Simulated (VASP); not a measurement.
# VASP 6.6.1 run: BP

INCAR

```
LREAL = .FALSE.
ISIF = 2
LCHARG = .FALSE.
NELM = 120
ADDGRID = .TRUE.
NSW = 0
NBANDS = 16
ISMEAR = -1
IBRION = -1
GGA = PE
ENCUT = 520
SIGMA = 0.02
EDIFF = 1E-7
PREC = Accurate
LASPH = .TRUE.
IVDW = 12
LWAVE = .FALSE.
```

KPOINTS

```
KPOINTS created by Atomic Simulation Environment
0
Gamma
12 12 6
0 0 0
```

POSCAR

```
B  P
 1.0000000000000000
     3.1748589795614675    0.0000000000000000    0.0000000000000000
    -1.5874294897807337    2.7495085297333706    0.0000000000000000
     0.0000000000000000    0.0000000000000000    5.2977210319000001
 B   P
   2   2
Cartesian
  0.0000000000000001  1.8330056864889137  0.0033923152710528
  1.5874294897807337  0.9165028432444569  2.6522528312210523
  0.0000000000000001  1.8330056864889137  1.9832530716914472
  1.5874294897807337  0.9165028432444569  4.6321135876414479
```

The recommended PBE PAW datasets give the neutral cell 16 valence electrons.

Command

```
mpirun -np 1 vasp_std
```

OSZICAR

```
N       E                     dE             d eps       ncg     rms          rms(c)
DAV:   1     0.327722558605E+02    0.32772E+02   -0.68285E+03  2432   0.883E+02
DAV:   2    -0.249862594698E+02   -0.57759E+02   -0.52580E+02  3480   0.157E+02
DAV:   3    -0.272563589840E+02   -0.22701E+01   -0.22593E+01  3352   0.287E+01
DAV:   4    -0.272719486946E+02   -0.15590E-01   -0.15587E-01  3032   0.288E+00
DAV:   5    -0.272721340394E+02   -0.18534E-03   -0.18534E-03  3360   0.302E-01    0.103E+01
DAV:   6    -0.260118628745E+02    0.12603E+01   -0.12927E+00  3392   0.710E+00    0.574E+00
DAV:   7    -0.258245696602E+02    0.18729E+00   -0.43552E-01  3448   0.378E+00    0.161E+00
DAV:   8    -0.258096467668E+02    0.14923E-01   -0.41419E-02  3000   0.129E+00    0.291E-01
DAV:   9    -0.258102861565E+02   -0.63939E-03   -0.26167E-03  3240   0.329E-01    0.104E-01
DAV:  10    -0.258105779113E+02   -0.29175E-03   -0.33049E-04  2888   0.110E-01    0.367E-02
DAV:  11    -0.258106231926E+02   -0.45281E-04   -0.43789E-05  3248   0.416E-02    0.337E-02
DAV:  12    -0.258106253107E+02   -0.21181E-05   -0.43960E-06  2976   0.124E-02    0.375E-03
DAV:  13    -0.258106259232E+02   -0.61252E-06   -0.12785E-06  3128   0.687E-03    0.608E-03
DAV:  14    -0.258106259133E+02    0.99380E-08   -0.76691E-08  2352   0.204E-03
   1 F= -.27115459E+02 E0= -.27115459E+02  d E =-.172468E-11
```

From OUTCAR

```
k-points           NKPTS =     76   k-points in BZ     NKDIM =     76   number of bands    NBANDS=     16

   NELECT =      16.0000    total number of electrons

   dimension x,y,z NGX =    24 NGY =   24 NGZ =   40
   dimension x,y,z NGXF=    48 NGYF=   48 NGZF=   80

  energy-cutoff  :      520.00
  volume of cell :       46.25
      direct lattice vectors                 reciprocal lattice vectors
     3.174858980  0.000000000  0.000000000     0.314974620  0.181850682  0.000000000
    -1.587429490  2.749508530  0.000000000     0.000000000  0.363701363  0.000000000
     0.000000000  0.000000000  5.297721032     0.000000000  0.000000000  0.188760411

 k-points in reciprocal lattice and weights: KPOINTS created by Atomic Simulation Env
   0.00000000  0.00000000  0.00000000       0.001
   0.08333333 -0.00000000  0.00000000       0.007
   0.16666667  0.00000000  0.00000000       0.007
   0.25000000  0.00000000  0.00000000       0.007
   0.33333333  0.00000000  0.00000000       0.007
   0.41666667  0.00000000  0.00000000       0.007
   0.50000000  0.00000000  0.00000000       0.003
   0.08333333  0.08333333  0.00000000       0.007
   ...

 E-fermi :   8.2935

 k-point     1 :       0.0000    0.0000    0.0000
  band No.  band energies     occupation
      1      -8.0123      2.00000
      2      -4.7944      2.00000
      3      -1.5739      2.00000
      4       5.7758      2.00000
      5       5.7758      2.00000
      6       7.3870      2.00000
      7       7.8757      2.00000
      8       7.8757      2.00000
      9      10.6493      0.00000
     10      10.6493      0.00000
     11      10.9723      0.00000
     12      11.2063      0.00000
     13      13.6539      0.00000
     14      13.6539      0.00000
     15      15.7835      0.00000
     16      17.2059      0.00000

 k-point     2 :       0.0833   -0.0000    0.0000
  band No.  band energies     occupation
      1      -7.8985      2.00000
      2      -4.6881      2.00000
      3      -1.4759      2.00000
      4       5.0287      2.00000
      5       5.5230      2.00000
      6       7.2150      2.00000
      7       7.2743      2.00000
      8       7.6553      2.00000
      9      10.5373      0.00000
     10      10.9941      0.00000
     11      11.1460      0.00000
     12      11.8529      0.00000
     13      13.6484      0.00000
     14      14.0780      0.00000
     15      16.1728      0.00000
     16      16.3239      0.00000

 k-point     3 :       0.1667    0.0000    0.0000
  band No.  band energies     occupation
      1      -7.5594      2.00000
      2      -4.3753      2.00000
      3      -1.1923      2.00000
      4       3.4790      2.00000
      5       4.9658      2.00000
      6       5.8930      2.00000
      7       6.7383      2.00000
      8       7.1505      2.00000
      9      10.2007      0.00000
     10      11.4810      0.00000
     11      11.7277      0.00000
     12      13.0755      0.00000
     13      13.5149      0.00000
     14      15.1570      0.00000
     15      15.2316      0.00000
     16      16.9182      0.00000

 ...

  Total      -0.30070    -0.30070    -1.07082     0.00000     0.00000     0.00000
  in kB     -10.41766   -10.41766   -37.09882     0.00000     0.00000     0.00000
  external pressure =      -19.31 kB  Pullay stress =        0.00 kB

 POSITION                                       TOTAL-FORCE (eV/Angst)
 -----------------------------------------------------------------------------------
      0.00000      1.83301      0.00339        -0.000000      0.000000      0.007386
      1.58743      0.91650      2.65225         0.000000      0.000000      0.007386
      0.00000      1.83301      1.98325        -0.000000      0.000000     -0.007386
      1.58743      0.91650      4.63211         0.000000     -0.000000     -0.007386
 -----------------------------------------------------------------------------------
    total drift:                               -0.000000     -0.000000      0.000035

  FREE ENERGIE OF THE ION-ELECTRON SYSTEM (eV)
  ---------------------------------------------------
  free  energy   TOTEN  =       -27.1154589943 eV

  energy  without entropy=      -27.1154589943  energy(sigma->0) =      -27.11545899
```

It converged. Results: gap between bands v and c on the k mesh 0.96 eV; least direct gap on the k mesh 2.77 eV; pressure -1.9 GPa. Band v is the last that the valence electrons fill when counted band by band, and c is the next.

On sound settings PBE gives a gap of 0.96 eV on its mesh and a pressure of 2.6 GPa for the intended cell.

The run took about 53 s on one core of a shared host (Intel Xeon Platinum 8488C) and held 0.23 GiB at most.
